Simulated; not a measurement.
## Does the screen's order of BaYb2NbRh3 cells survive refinement?

All numbers below come from an electronic-structure code, DFT PBE, scalar-relativistic, plane waves, PAW. The screen uses 420 eV, coarse Γ-centred meshes (up to 0.6 Å⁻¹ on the start cell), Gaussian smearing of 0.2 eV, tolerances of 0.08 eV/Å and 0.8 GPa and 16 steps at most, with the symmetry of each start kept. No spin polarisation. Energies are free energies per atom, good to about 0.1 eV/atom between metallic cells, end volumes are rough, and groups of ends are read at 0.1 Å.

The best distinct ends for BaYb2NbRh3, in the order of the screen (coordination counts all near atoms (those within 1.25 times the shortest distance at each site; a plus sign parts nearer from farther groups; a slash parts the counts of unlike sites)):

```tsv
cell	form	sites	coordination	k mesh	V (Å³/atom)	ΔF (meV/atom)
1	R-3m	Ba 3b; Yb 6c; Nb 3a; Rh 9e	Ba 12, Yb 3+4, Nb 6+2, Rh 8+2	4×4×4	22.1	0
2	P4/mmm	Ba 1a; Yb 2e; Nb 1c; Rh 2f, 1d	Ba 4, Yb 4, Nb 6, Rh 6	3×3×3	24.6	22
3	P4/mmm	Ba 1c; Yb 2h; Nb 1b; Rh 2g, 1d	Ba 2+12, Yb 5, Nb 6, Rh 5/6	4×4×2	24.3	58
4	P4/mmm	Ba 1b; Yb 2h; Nb 1c; Rh 2g, 1d	Ba 4, Yb 6+4, Nb 10, Rh 4+2/9	4×4×2	23.4	91
```

Each was then relaxed again at the same cutoff on a converged mesh (about 0.25 Å⁻¹ or finer for metals, 0.3 Å⁻¹ for insulators) with narrower smearing and tight tolerances.

Problem. Does the order hold, and how far do the energies move?

Solution. The order holds; relative to cell 1, the largest shift is 10 meV/atom, for cell 2.

```
cell  k mesh  smearing (eV)  V (Å³/atom)  ΔE (meV/atom)  shift from the screen (meV/atom)  gap on mesh (eV)
   1   6×6×6           0.10         22.1              0                                 0              0.00
   2   6×6×6           0.10         24.2             33                                11              0.00
   3   8×8×4           0.10         24.3             57                                -1              0.00
   4   8×8×4           0.10         23.3             93                                 2              0.00
```

Energies count from cell 1; meshes are those of each computed cell. The screen's values are free energies at wide smearing, which favour metallic cells; the refined ones are extrapolated to zero smearing.

For metals, differences of a few meV/atom aren't resolved. The 4f shell of Yb is treated without a Hubbard U. Trial moments fell under 0.15 μB along the way in P4/mmm; another start might hold them. Some structure types and database cells were kept out of the candidates from the start, so a known form may be missing.

Wall times with 7 atoms in the input, where recorded: PBE single point (2 runs), 68 s to 1.9 min each; PBE cell relaxation (8 runs), 24 s to 3.7 min each. They ran on one thread of Arm Neoverse V2. Launch command: `dft run input.yaml --threads 1 --pin off --max-ram 2560MiB --backend cpu --events-out ev --progress --plain --runs-dir out`. The times give a sense of scale, and aren't a controlled comparison. The hosts were shared with other jobs. The program was a development build.
